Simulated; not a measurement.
Energy ranking of Si3Mo structures

The calculation used DFT PBE, scalar-relativistic, plane waves, PAW. Settings: cutoff 420 eV, Γ-centred meshes spaced at most about 0.3 Å⁻¹, and about 0.25 Å⁻¹ or finer for metals (2π included), Gaussian smearing. Spin is collinear in cells that carry moments; the others ran without spin or lost their moments.

Energies over the elements count from the elements' standard structures at the same level, with no fitted energy shifts.

Temperature and zero-point effects are left out. The comparison covers the computed candidates alone. Kohn–Sham gaps at this level usually fall short of measured ones. Another magnetic order may lie lower.

Invented guesses were relaxed alike, and ends that match in structure, energy and magnetic state were merged. ΔE counts from the first row. Coordination counts Si atoms around Mo (those within 1.25 times the shortest such distance or 1.15 times the sum of covalent radii; a plus sign parts nearer from farther groups). The ends were matched against large subsets of the Crystallography Open Database and the Materials Project, so a missing match doesn't prove that a structure is unreported.

| # | reached from | type and space group | atoms | Å³/atom | coordination | ΔE (meV/atom) | gap on mesh (eV) | moments | in databases |
| --- | --- | --- | --- | --- | --- | --- | --- | --- | --- |
| 1 | a relaxed cell, shaken at random and relaxed again | Cmc2_1 (No. 36) | 8 | 14.4 | Mo 9 | 0 | 0.00 | none | no match |
| 2 | Ta3Au type (Pm-3n) | A15, Pm-3n (No. 223) | 8 | 13.9 | Mo 12 | 92 | 0.00 | none | no match |
| 3 | Cd3Hg type (P-6m2) | P-6m2 (No. 187) | 4 | 14.9 | Mo 6 | 283 | 0.00 | none | no match |
| 4 | Fe3Co type (P4/mmm) | P4/mmm (No. 123) | 4 | 14.0 | Mo 8+4 | 300 | 0.00 | none | no match |
| 5 | TiAl3 (D0_22) type (I4/mmm) | TiAl3 (D0_22), I4/mmm (No. 139) | 4 | 13.8 | Mo 12 | 317 | 0.00 | none | no match |
| 6 | ZnPd3 type (Pm-3m) | Cu3Au (L1_2), Pm-3m (No. 221) | 4 | 13.9 | Mo 12 | 429 | 0.00 | none | no match |
| 7 | Li3Mg type (Fm-3m) | BiF3 (D0_3), Fm-3m (No. 225) | 4 | 14.2 | Mo 8+6 | 469 | 0.00 | none | no match |
| 8 | AlF3 type (R-3c), changed on relaxing | R-3m (No. 166) | 4 | 26.4 | Mo 6 | 574 | 0.35 | none | no match |
| 9 | Sb3Au type (P4/mmm) | P4/mmm (No. 123) | 4 | 16.4 | Mo 2 | 605 | 0.00 | none | no match |
| 10 | random cell | Im-3m (No. 229) | 4 | 16.8 | Mo 6 | 745 | 0.00 | parallel, 0.5 μB | no match |

The lowest: Space group Cmc2_1 (No. 36), orthorhombic, a = 7.821 Å, b = 5.010 Å, c = 5.899 Å. Around Si on a site of symmetry m lie 4 Si at 2.54–2.67 Å, 3 Mo at 2.55–2.70 Å, 2 Si at 2.82 Å and 4 Si at 3.12–3.27 Å; Si on a site of symmetry 1 has 3 Mo at 2.54–2.64 Å, 4 Si at 2.54–2.67 Å, 1 Si at 2.82 Å, 2 Si at 3.02 Å and 2 Si at 3.27–3.39 Å; Mo is surrounded by 9 Si at 2.54–2.70 Å. Its energy over the elements is −0.07 eV/atom. Whether it is stable depends on the other phases of the system, which aren't compared here. An observed structure of this formula, if there is one, may be missing.

Space group Cmc2_1 (No. 36). a = 7.821 Å, b = 5.010 Å, c = 5.899 Å, α = 90.00°, β = 90.00°, γ = 90.00°
| atom | site | symmetry | x | y | z |
| --- | --- | --- | --- | --- | --- |
| Si | 4a | m.. | 0.5000 | 0.1009 | 0.8726 |
| Si | 8b | 1 | 0.2167 | 0.2098 | 0.6821 |
| Mo | 4a | m.. | 0.5000 | 0.3868 | 0.5144 |

The second: Space group Pm-3n (No. 223), cubic, a = 4.812 Å. Si has 2 Si at 2.41 Å, 4 Mo at 2.69 Å and 8 Si at 2.95 Å; around Mo lie 12 Si at 2.69 Å. Counting Si atoms around Mo, the first has Mo 9 and the second has Mo 12. The first holds Si–Si bonds in all directions (shortest 2.54 Å); the second holds Si–Si chains (shortest 2.41 Å). Shaken at random and relaxed again, row 7 falls into row 1, 0.47 eV/atom lower, so it is a saddle point or a shallow minimum. Cells without such a test can be saddle points. Some types were kept out of the candidates beforehand, so the set may lack a known form.

The lowest structure gains little over the elements, at −0.07 eV/atom, and this probably isn't enough for it to persist. MoSi2 is a strongly bound disilicide that coexists with silicon, so the Cmc2_1 cell would be expected to decompose into those two.

Neither coordination nor packing sets the order: cells with twelve Si around Mo lie anywhere from 92 to 429 meV/atom, and the densest is not the lowest. Short Si–Si bonds don't decide it either. The A15 cell, with the roles of metal and silicon reversed from the known Mo3Si, has chains at 2.41 Å, close to a normal single bond, whereas the Si–Si contacts of the ground candidate are stretched and weaker. What that candidate has instead is fewer but mostly shorter Mo–Si contacts, which suggests that stronger mixing of Mo 4d with Si 3p states outweighs the loss in Si–Si bonding.

A gap brings no advantage by itself, as the only gapped cell is very open and lies 574 meV/atom up, probably because it forgoes much of this Mo–Si and Si–Si bonding.
